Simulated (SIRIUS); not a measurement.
Crystal: BAs.

```
CELL_PARAMETERS angstrom
2.93437 0.00000 0.00000
0.00000 2.93437 0.00000
0.00000 0.00000 2.93437
ATOMIC_POSITIONS crystal
B 0.50000 0.50000 0.50000
As 0.00000 0.00000 0.00000
```

The cell was built by a generator and needn't be a form met in nature.

* Program: SIRIUS 7.10.0
* Task: single point
* Functional: PBE
* Potentials or basis: PseudoDojo 0.4.1 PBE standard (scalar relativistic)
* Cutoff: 1152 eV
* Density cutoff: 4606 eV
* k mesh: 9 × 9 × 9
* Occupations: fermi-dirac, width 0.05 eV
* Spin: no spin polarisation

On this cell: pressure 0.5 GPa; largest force zero by symmetry; band gap on the k mesh none (metal or under the smearing width).

The same run follows on a disturbed copy (atoms moved at random, drawn with an rms of 0.05 Å):

```
B As
1.0
     2.93437    0.00000    0.00000
     0.00000    2.93437    0.00000
     0.00000    0.00000    2.93437
B As
1 1
Direct
  0.50429 0.51136 0.49562
  0.00950 0.00368 0.02012
```

Q: What changes?

A: The energy (extrapolated to zero smearing) moves by -1.1 meV/atom; pressure 0.7 GPa; largest force 0.056 eV/Å; band gap on the k mesh none (metal or under the smearing width).

Forces in eV/Å, atoms in the order of the input:
```
B   -0.011  0.016 -0.053
As   0.011 -0.016  0.053
```

Stress tensor (GPa, compression positive):
```
 0.87 -0.01  0.03
-0.01  0.84 -0.04
 0.03 -0.04  0.32
```

The energy falls, though the first cell shows no forces: that form is unstable against this distortion, unless noise or another electronic state is at work.

Of two timed runs behind this (PBE single point; inputs of 2 atoms), the shorter took 24 s of wall time and the longer 3.6 min, on one thread of Arm Neoverse V1. The hosts were shared with other jobs, which can slow a run.
